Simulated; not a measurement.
Bi2Se2Te in the tetradymite structure, relaxed with r2SCAN+rVV10 in a plane-wave code: the symmetry is R-3m (No. 166, trigonal); conventional cell a = 4.234 Å, c = 29.792 Å, 30.83 Å³ an atom. Bi has 3 Se at 2.87 Å and 3 Te at 3.23 Å; Se has 3 Bi at 2.87 Å; Te has 6 Bi at 3.23 Å. The primitive cell holds 5 atoms in 154.17 Å³. (Calculated; spin-unpolarised; the phase may be known or hypothetical.)

Computed values: PBE gives a gap of 0.70 eV and PBE0 (25 % exact exchange) 1.77 eV; one over PBE's mean ε∞ is 0.045. HSE06 (4×4×4) gives a least gap of 1.18 eV, direct.

**What is the density?** The cell holds 2 Bi, 2 Se, 1 Te: M = 2×208.980 + 2×78.971 + 1×127.600 = 703.50 u in V = 154.17 Å³. ρ = 1.66054 × M/V = 1.66054 × 703.50/154.17 = 7.577 g/cm³, for the static r2SCAN+rVV10 lattice.

**Taking the gap as linear in the share of unscreened exchange, estimate the gap of the hybrid whose share is 1/ε∞.** The slope is (1.77 − 0.70)/0.25 = 4.28 eV per unit share, so E_g ≈ 0.70 + 4.28 × 0.045 = 0.89 eV. The run with that share gives 0.89 eV (4×4×4 mesh), 0.00 eV from the straight line.

**At what wavelength does absorption set in by HSE06, excitons left aside?** λ = 1239.84 eV nm/E: 1051 nm for the least gap. That lies in the infrared.

Spin-orbit coupling is left out; in compounds of Pb, Bi, Tl or Hg it can lower a gap by up to about 1 eV, split its edges or invert the bands.

Time and hardware: 8 timed runs behind this (inputs of 5 atoms) took 9.5 s to 5 min of wall time each (median 86 s), on 2 threads of AMD EPYC 7R13 (Zen 3), plus one NVIDIA H100 GPU for 4 of the runs. Among them: PBE band structure, 12 s on 2 threads; PBE0 single point, 1.8 min on one NVIDIA H100 GPU, with 2 threads. Each time covers all that its run computed. The hosts were shared, so the times are rough. The program was a development build.
